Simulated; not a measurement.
Recipe of this trial structure of Tl₃O: random cell by space group and Wyckoff sites (P3, No. 143). Lengths were set from tabulated atomic sizes, so they are only a guess.

```cif
data_structure
_symmetry_space_group_name_H-M 'P3'
_symmetry_Int_Tables_number 143
_cell_length_a 5.0143
_cell_length_b 5.0143
_cell_length_c 5.4251
_cell_angle_alpha 90.000
_cell_angle_beta 90.000
_cell_angle_gamma 120.000
_cell_volume 118.13
loop_
_atom_site_label
_atom_site_type_symbol
_atom_site_symmetry_multiplicity
_atom_site_Wyckoff_symbol
_atom_site_fract_x
_atom_site_fract_y
_atom_site_fract_z
_atom_site_occupancy
Tl1 Tl 3 d 0.68260 0.65598 0.17029 1
O1 O 1 a 0.00000 0.00000 0.28608 1
```

Computed with DFT PBE, scalar-relativistic, plane waves, PAW. Cutoff 420 eV, Gaussian smearing, Γ-centred meshes. Cell and atoms relax first on a coarse mesh, the cell is then made exact in the group found at 0.06 to 0.08 Å, and last on a converged mesh; the steps can't lower the symmetry of their start. No spin polarisation.

A guess keeps its type if space group and coordination stay and the shape of the cell changes little (axis ratios within about 15 %, angles within 6°); the volume may change.

Q: Does this structure survive the relaxation?

A: It doesn't keep its type. The symmetry goes from P3 (No. 143) to P-62m (No. 189). The volume per atom grows by 2.6 %, from 29.5 to 30.3 Å³. The shortest distance goes from 1.78 Å (Tl–O) to 2.25 Å (Tl–O). Counting neighbours within 15 % of an atom's shortest distance, the start has O 3, Tl 1 and the end O 3, Tl 1. In detail, at the end Tl is surrounded by 1 O at 2.25 Å; O is surrounded by 3 Tl at 2.25 Å.

```cif
data_structure
_symmetry_space_group_name_H-M 'P 1'
_symmetry_Int_Tables_number 1
_cell_length_a 6.2719
_cell_length_b 6.2719
_cell_length_c 3.5565
_cell_angle_alpha 90.000
_cell_angle_beta 90.000
_cell_angle_gamma 120.000
_cell_volume 121.16
loop_
_atom_site_label
_atom_site_type_symbol
_atom_site_fract_x
_atom_site_fract_y
_atom_site_fract_z
_atom_site_occupancy
Tl1 Tl 0.64098 0.64098 0.00000 1
Tl2 Tl 0.35902 0.00000 0.00000 1
Tl3 Tl 0.00000 0.35902 0.00000 1
O1 O 0.00000 0.00000 0.00000 1
```

Formation energies are uncorrected and refer to the elements' standard structures at the same level (O₂ as a molecule).

Q: At what energy does it end?

A: −0.28 eV/atom.

The last run used a 6×6×10 mesh (in the run's order of axes) for its 4-atom cell and Gaussian smearing of 0.10 eV. Spin–orbit coupling, which can matter for Tl, is left out. An odd number of electrons in the primitive cell allows no gap without spin; a larger cell or a magnetic state could open one. A later test with randomly moved atoms led to a structure 90 meV/atom lower, so this end is a saddle point or a shallow minimum. Another cell of the same search, in P-1, lies 111 meV/atom lower, so this cell isn't the stable form at this level.

Cost: 3 of the runs behind this (PBE cell relaxation; inputs of 4 atoms) needed 1.8 to 3.1 min of wall time each, on one thread of Intel Xeon at 2.7 GHz. Launch command: `dft run input.yaml --threads 1 --pin off --max-ram 2560MiB --backend cpu --events-out ev --progress --plain --runs-dir out`. The hosts were shared with other jobs. The program was a development build.
